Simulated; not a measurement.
# LiC₆: computed properties

The calculation used an electronic-structure code, DFT PBE+D3(BJ), scalar-relativistic, plane waves, PAW.

Settings: cutoff 420 eV, Γ-centred mesh 12×12×10 on the computed 7-atom cell, Gaussian smearing of 0.10 eV; no spin polarisation.

The structure is relaxed at this level of theory with its symmetry kept, and needn't be the ground state of this composition.

```cif
data_structure
_symmetry_space_group_name_H-M 'P6/mmm'
_symmetry_Int_Tables_number 191
_cell_length_a 4.3123
_cell_length_b 4.3123
_cell_length_c 3.6003
_cell_angle_alpha 90.000
_cell_angle_beta 90.000
_cell_angle_gamma 120.000
_cell_volume 57.98
loop_
_atom_site_label
_atom_site_type_symbol
_atom_site_symmetry_multiplicity
_atom_site_Wyckoff_symbol
_atom_site_fract_x
_atom_site_fract_y
_atom_site_fract_z
_atom_site_occupancy
Li1 Li 1 b 0.00000 0.00000 0.50000 1
C1 C 6 j 0.33369 0.00000 0.00000 1
```

| Item | Value |
| --- | --- |
| Space group | P6/mmm (No. 191) |
| Volume per atom | 8.28 Å³ |
| Kohn–Sham band gap | none (metal) |
| Density of states at the Fermi level | 1.1 states/eV per cell |
| Orbital (Löwdin) character within 0.5 eV of the Fermi level | C 2p 95 %, unprojected 5 % |

The cell was found from a structure generator's guess, not taken from experiment. Löwdin shares on free-atom orbitals overweight diffuse shells.

Wall times with 7 atoms in the input, where recorded: PBE+D3(BJ) cell relaxation, 96 s; PBE+D3(BJ) single point, 1.7 min. They ran on one thread of Arm Neoverse N1. The times give a sense of scale, and aren't a controlled comparison. The hosts were shared, so the times are rough. The program was a development build.
